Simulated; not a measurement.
A free-standing Janus 2H monolayer of CaClBr at its r2SCAN geometry, run in a plane-wave code at 4 levels of theory. The cell comes from a prototype generator: it can be a known phase or a hypothetical one. No magnetic order is allowed.

The LDA input:
```yaml
crystal:
  lattice:
    - [3.9926950669, 0.0, 0.0]
    - [-1.9963475334, 3.4577753575, 0.0]
    - [0.0, 0.0, 30.9238545568]
  atoms:
    - { symbol: Ca, position: [0.3333333333, 0.6666666667, 0.2934376486] }
    - { symbol: Cl, position: [0.6666666667, 0.3333333333, 0.3441817192] }
    - { symbol: Br, position: [0.6666666667, 0.3333333333, 0.2354930041] }
  periodic: [true, true, false]
kpoints:
  mp_grid: { grid: [12, 12, 1] }
  band_path:
    path:
      - [0.0, 0.0, 0.0]
      - [0.5, 0.0, 0.0]
      - [0.3333333333, 0.3333333333, 0.0]
      - [0.0, 0.5, 0.0]
    npoints: 1
hamiltonian:
  xc: lda
scf:
  occupations: { method: fixed }
  n_extra_bands: 4
output:
  forces: true
  stress: true
  eigenvalues: true
```

Main results, then, where recorded, the levels near the gap in eV from the Fermi energy (columns number the bands from 0), one row a point of the path (Γ, M, K, M):
```
Crystal: 3 atoms, lattice volume = 426.930 Å³
Symmetry: 6 space group operations
Space group: P3m1 (ITA 156)
```
```
Basis set: ecut = 420 eV, 8383 PW (Γ)
Bands: 16, of which v1, the nominal top of the filled ones, is band 12 counted from 1 (11 counted from 0)
k-points: 19 of 144 (time reversal used)
Free energy (F): -5516.692380 eV
Fermi energy:    -7.878785 eV
--- Forces (eV/Å), atoms counted from 1 ---
  atom   1  Ca      0.00000      0.00000      0.01095
  atom   2  Cl      0.00000      0.00000    -0.34855
  atom   3  Br      0.00000      0.00000      0.33681
--- 2D stress c σ (N/m, compression-positive) ---
       -1.676767       0.000000       0.000000
        0.000000      -1.676767       0.000000
        0.000000       0.000000       0.000000
  P = ½ c Tr σ = -1.6768 N/m
```
```tsv
band_8	band_9	band_10	band_11	band_12	band_13	band_14
-1.131	-0.322	0.000	0.000	4.586	5.356	5.782
-1.691	-1.322	-0.402	-0.189	4.039	6.252	6.612
-1.787	-1.416	-1.113	-0.189	4.537	5.955	6.822
-1.691	-1.322	-0.402	-0.189	4.039	6.252	6.612
```

With LDA the valence top lies at Γ and the conduction bottom at M, 4.04 eV higher; the smallest vertical gap, at M, is 4.23 eV.

**Question.** Another run on the same cell gave
```
Basis set: ecut = 420 eV, 8383 PW (Γ)
Bands: 32, of which v1, the nominal top of the filled ones, is band 24 counted from 1 (23 counted from 0)
k-points: 19 of 144 (time reversal used)
Free energy (F): -5686.216070 eV
Fermi energy:    -7.530541 eV
--- Forces (eV/Å), atoms counted from 1 ---
  atom   1  Ca      0.00000      0.00000      0.03076
  atom   2  Cl      0.00000      0.00000      0.04945
  atom   3  Br      0.00000      0.00000    -0.08021
--- 2D stress c σ (N/m, compression-positive) ---
        0.406358       0.000000       0.000000
        0.000000       0.406358       0.000000
        0.000000       0.000000       0.000000
  P = ½ c Tr σ = 0.4064 N/m
```
```tsv
band_16	band_17	band_18	band_19	band_20	band_21	band_22	band_23	band_24	band_25	band_26	band_27	band_28	band_29
-1.256	-1.256	-0.587	-0.587	-0.214	-0.214	0.000	0.000	4.722	4.722	5.390	5.390	5.744	5.744
-1.801	-1.801	-1.478	-1.478	-0.601	-0.601	-0.282	-0.282	4.105	4.105	6.257	6.257	6.598	6.598
-1.957	-1.957	-1.655	-1.416	-1.372	-1.126	-0.327	-0.324	4.572	4.599	5.963	5.967	6.776	6.781
-1.801	-1.801	-1.478	-1.478	-0.601	-0.601	-0.282	-0.282	4.105	4.105	6.257	6.257	6.598	6.598
```
Which level of theory and mesh gave it?

**Answer.** It is PBE+SOC, with spin-orbit coupling since the bands come doubled, on 12×12×1; the blocks that differ from the first input, but for the band path:
```yaml
hamiltonian:
  xc: pbe
scf:
  occupations: { method: fixed }
  n_extra_bands: 8
magnetization:
  noncollinear: true
  spin_orbit: true
```
The PBE+SOC gap is indirect, 4.11 eV (Γ to M), below the direct gap of 4.39 eV at M. The mean in-plane stress at these positions is +0.41 N/m, compression counted positive.

**Question.** Another run on the same cell gave
```
Basis set: ecut = 500 eV, 10907 PW (Γ)
Bands: 16, of which v1, the nominal top of the filled ones, is band 12 counted from 1 (11 counted from 0)
k-points: 19 of 144 (time reversal used)
Free energy (F): -5705.095031 eV
Fermi energy:    -8.059340 eV
--- Forces (eV/Å), atoms counted from 1 ---
  atom   1  Ca      0.00000      0.00000      0.00041
  atom   2  Cl      0.00000      0.00000    -0.00004
  atom   3  Br      0.00000      0.00000    -0.00039
--- 2D stress c σ (N/m, compression-positive) ---
       -0.001172       0.000000       0.000000
        0.000000      -0.001172       0.000000
        0.000000       0.000000       0.000000
  P = ½ c Tr σ = -0.0012 N/m
```
```tsv
band_8	band_9	band_10	band_11	band_12	band_13	band_14
-1.213	-0.329	0.000	0.000	5.484	6.139	6.473
-1.682	-1.405	-0.403	-0.196	4.701	7.043	7.357
-1.838	-1.395	-1.105	-0.194	5.186	6.700	7.591
-1.682	-1.405	-0.403	-0.196	4.701	7.043	7.357
```
Which level of theory and mesh gave it?

**Answer.** It is r2SCAN, on 12×12×1; the blocks that differ from the first input, but for the band path:
```yaml
hamiltonian:
  xc: r2scan
```
With r2SCAN the valence top lies at Γ and the conduction bottom at M, 4.70 eV higher; the smallest vertical gap, at M, is 4.90 eV. The mean stress is close to zero (0.00 N/m).

**Question.** Another run on the same cell gave
```
Basis set: ecut = 420 eV, 8383 PW (Γ)
Bands: 16, of which v1, the nominal top of the filled ones, is band 12 counted from 1 (11 counted from 0)
k-points: 7 of 36 (time reversal used)
hybrid outer 1: dexx = +7.360e-3 eV, tail = 1.90e-5 eV
hybrid outer 2: dexx = +4.780e-7 eV, tail = 6.14e-9 eV, Δε = 2.66e-3 eV, ΔF = 1.25e-2 eV/Å
hybrid outer 3: dexx = +1.487e-10 eV, tail = 1.13e-10 eV, Δε = 6.50e-5 eV, ΔF = 3.15e-5 eV/Å
Free energy (F): -5689.380150 eV
Fermi energy:    -8.520225 eV
--- Forces (eV/Å), atoms counted from 1 ---
  atom   1  Ca      0.00000      0.00000      0.00945
  atom   2  Cl      0.00000      0.00000    -0.02455
  atom   3  Br      0.00000      0.00000      0.01503
--- 2D stress c σ (N/m, compression-positive) ---
        0.239446       0.000000       0.000000
        0.000000       0.239446       0.000000
        0.000000       0.000000       0.000000
  P = ½ c Tr σ = 0.2394 N/m
```
```tsv
band_8	band_9	band_10	band_11	band_12	band_13	band_14
-1.331	-0.397	0.000	0.000	5.981	7.061	7.487
-1.816	-1.541	-0.437	-0.249	5.508	7.933	8.511
-2.037	-1.492	-1.207	-0.245	6.063	7.731	8.632
-1.816	-1.541	-0.437	-0.249	5.508	7.933	8.511
```
Which level of theory and mesh gave it?

**Answer.** It is HSE06, judged by the exchange loop and the size of the gap (a near hybrid could fit too), on 6×6×1; the blocks that differ from the first input, but for the band path:
```yaml
kpoints:
  mp_grid: { grid: [6, 6, 1] }
hamiltonian:
  xc: hse06
```
The HSE06 gap is indirect, 5.51 eV (Γ to M), below the direct gap of 5.76 eV at M. The mean stress, +0.2 N/m, is small, and the program warns that its thresholds are loose for a hybrid's stress.

Small level splittings and stresses of the hybrids carry the error of their coarser meshes.

Totals of different functionals, or with and without spin-orbit coupling, can't be compared.

Only the levels marked +SOC include spin-orbit coupling.

For some runs the program warns that the potential is rough where the density is thin, which bears on empty states near the vacuum.

Cost: 7 timed runs behind this (inputs of 3 atoms) took 13 s to 4.5 min of wall time each (median 35 s), on 4 threads of Intel Xeon at 2.5 GHz (Skylake/Cascade Lake). For example: LDA single point, 13 s; PBE band structure, 13 s; r2SCAN single point, 27 s; PBE relaxation, 35 s; r2SCAN relaxation, 61 s; HSE06 single point, 4.5 min. Launch command: `dft run input.yaml --threads 4 --pin off --max-ram 5529MiB --backend cpu --events-out ev --progress --plain --runs-dir out`. The times give a sense of scale, and aren't a controlled comparison. The hosts were shared, and the program was a development build.
